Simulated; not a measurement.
Two states of NiO

```xyz
4
Lattice="4.2023 2.1012 2.1012 2.1012 4.2023 2.1012 2.1012 2.1012 4.2023" Properties=species:S:1:pos:R:3 pbc="T T T"
Ni    0.0000    0.0000    0.0000
Ni    4.2023    4.2023    4.2023
O     2.1012    2.1012    2.1012
O     6.3035    6.3035    6.3035
```

Method: PBE, with U_eff = 2.11 eV on Ni d (all-electron-ortho-atomic projectors); PAW, plane waves to 420 eV, 7×7×7 Γ-centred mesh, fermi-dirac occupations (width 0.1 eV), atoms fixed.

State A: Ni1 up, Ni2 up (collinear spin). State B: Ni1 down, Ni2 up (collinear spin).

**Question.** Which state is lower, and how do they differ?

**Answer.** State B is lower by 96.0 meV an atom at zero smearing; in free energy at this smearing B lies -95.4 meV an atom from A.

| state | free energy (meV/atom) | largest moment in a small sphere (μB) | net moment (μB/cell) | gap on mesh (eV) | pressure (GPa) | largest force (eV/Å) |
| --- | --- | --- | --- | --- | --- | --- |
| A | 95.4 | 1.63 | 3.99 | 0.41 | 5.8 | 0.00 |
| B | 0.0 | 1.52 | 0.00 | 2.09 | 1.7 | 0.00 |

Origin: a known structure type with other elements, at an estimated volume, so it need not be a known compound. Caveats: gaps of Fe, Co and Ni magnets come out low on these datasets; an odd or shifted mesh can miss the band edges, so this level's true gap may be smaller.

Of two timed runs behind this (inputs of 4 atoms), the shorter took 34 s of wall time and the longer 37 s, on one thread (processor not recorded). The program was a development build.
